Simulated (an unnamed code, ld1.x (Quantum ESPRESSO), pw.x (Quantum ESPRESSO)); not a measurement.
# scandium (Sc): does the PAW potential hold in the solid?

ld1.x (Quantum ESPRESSO) 7.5 input, shortened:

```
&input
   title='Sc', zed=21., rel=1, dft='PBE', iswitch=3,
   config='[Ar] 3d1 4s2 4p0'
 /
 &inputp
   pseudotype=3, lpaw=.true., tm=.true., lloc=-2, rcloc=2.35,
   nlcc=.true., new_core_ps=.true., rcore=1.30,
   which_augfun='BESSEL', rmatch_augfun=1.75
 /
6
3S  1  0   2.00   0.00  1.60  1.85  0.0
4S  2  0   2.00   0.00  1.60  1.85  0.0
3P  2  1   6.00   0.00  1.95  2.45  0.0
4P  3  1   0.00   0.00  1.95  2.45  0.0
3D  3  2   1.00   0.00  2.05  2.50  0.0
3D  3  2   0.00   4.10  2.05  2.50  0.0
 &test
   configts(1)='3s2 3p6 3d1 4s2 4p0'
 /
```

Atomic tests: cutoffs needed: 25 Ry and 30 Ry (the cutoffs (Ry, on a coarse ladder) from which the occupation-weighted sum of valence levels, in a spherical-Bessel basis at the reference potential, stays within 10 and 1 mRy of its value at 400 Ry); ghost test: no extra level below or beside the all-electron valence levels (s, p, d, f tested) (spherical-Bessel basis up to 400 Ry, 20 bohr box); configuration tests: test run stopped at test 2 of 7 (negative rho).

Crystal test: fcc Sc in pw.x 7.5, no spin, 12³ k-points, Fermi–Dirac smearing 0.01 Ry, cutoffs 40/320 Ry. The lattice is a test structure that the element need not adopt, and mesh and smearing are coarse.

pw.x input:

```
&control
  calculation='scf', prefix='x', pseudo_dir='./', outdir='./tmp', tstress=.true., disk_io='low'
/
&system
  ibrav=0, nat=1, ntyp=1, ecutwfc=40, ecutrho=320, nbnd=13,
  occupations='smearing', smearing='fd', degauss=0.01
/
&electrons
  conv_thr=1e-09, mixing_beta=0.4, electron_maxstep=70
/
ATOMIC_SPECIES
Sc 1.0 Sc.UPF
CELL_PARAMETERS angstrom
  0.00000000 2.31629884 2.31629884
  2.31629884 0.00000000 2.31629884
  2.31629884 2.31629884 0.00000000
ATOMIC_POSITIONS crystal
Sc 0.0000 0.0000 0.0000
K_POINTS automatic
12 12 12 0 0 0
```

```bash
pw.x < Sc.scf.in > Sc.scf.out
```

How does the run end?

It converges; the pressure is 3.84 GPa against 0.01 GPa from all-electron LAPW. This is a poor potential for the solid. Atomic configuration tests: test run stopped at test 2 of 7 (negative rho). The log shows:

```
     charge density cutoff     =     320.0000  Ry
     scf convergence threshold =      1.0E-09
     Exchange-correlation= SLA  PW   PBX  PBC
     number of k points=    72  Fermi-Dirac smearing, width (Ry)=  0.0100
     iteration #  1     ecut=    40.00 Ry     beta= 0.40
     total energy              =    -156.94423825 Ry
     estimated scf accuracy    <       0.03012430 Ry
     iteration #  2     ecut=    40.00 Ry     beta= 0.40
     total energy              =    -156.94457000 Ry
     estimated scf accuracy    <       0.00717710 Ry
     iteration #  3     ecut=    40.00 Ry     beta= 0.40
     total energy              =    -156.94497366 Ry
     estimated scf accuracy    <       0.00017285 Ry
     iteration #  4     ecut=    40.00 Ry     beta= 0.40
     total energy              =    -156.94516750 Ry
     estimated scf accuracy    <       0.00001468 Ry
     [... 4 iterations left out ...]
     iteration #  9     ecut=    40.00 Ry     beta= 0.40
     total energy              =    -156.94518160 Ry
     estimated scf accuracy    <       0.00000002 Ry
     iteration # 10     ecut=    40.00 Ry     beta= 0.40
     total energy              =    -156.94518160 Ry
     estimated scf accuracy    <       0.00000002 Ry
     iteration # 11     ecut=    40.00 Ry     beta= 0.40
     total energy              =    -156.94518160 Ry
     estimated scf accuracy    <          1.9E-09 Ry
     iteration # 12     ecut=    40.00 Ry     beta= 0.40
     the Fermi energy is     9.0202 ev
!    total energy              =    -156.94518160 Ry
     estimated scf accuracy    <          1.9E-10 Ry
     smearing contrib. (-TS)   =      -0.00873810 Ry
     The total energy is F=E-TS. E is the sum of the following terms:
     one-electron contribution =     -36.80970062 Ry
     hartree contribution      =      24.34932773 Ry
     xc contribution           =     -12.76177612 Ry
     ewald contribution        =     -63.37065460 Ry
     one-center paw contrib.   =     -68.34363989 Ry
     convergence has been achieved in  12 iterations
          total   stress  (Ry/bohr**3)                   (kbar)     P=       38.42
```

Timing: one of the runs behind this needed 1.7 s of wall time on one thread of Arm Neoverse V1. The machine was shared, so the time is rough.
